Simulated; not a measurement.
# Structure relaxation of BaBi₂

Computed with an electronic-structure code, DFT PBE, scalar-relativistic, plane waves, PAW. Cutoff 420 eV, Γ-centred k mesh, Gaussian smearing, no spin polarisation in the final step.

This is the end of a relaxation of cell and atoms.

```
Ba Bi
1.0
     5.36506    0.00000    0.00000
    -2.68253    4.64628    0.00000
     0.00000    0.00000    4.87428
Ba Bi
1 2
Direct
  0.00000 0.00000 0.00000
  0.33333 0.66667 0.44439
  0.66667 0.33333 0.55561
```

Formation energies are uncorrected and refer to the elements' standard structures at the same level.

Question: What space group does it have?

Answer: P-3m1 (No. 164). Conventional cell: a = 5.365 Å, c = 4.874 Å. Around Ba lie 6 Bi at 3.78 Å and 6 Bi at 4.11 Å; Bi has 3 Bi at 3.14 Å.

Question: What is its formation energy per atom?

Answer: -0.62 eV/atom.

Question: Is it a metal?

Answer: Yes, bands cross the Fermi level on the 12×12×10 mesh.

The final run used a 12×12×10 mesh on its 3-atom cell and 0.10 eV smearing. For metals, differences of a few meV/atom aren't resolved. Spin–orbit coupling is left out. The cell came from a trial start, so BaBi₂ may not exist in this structure.

Cost: 4 runs of about 8.8 core-minutes in all, on Arm Neoverse V2 (shared hosts).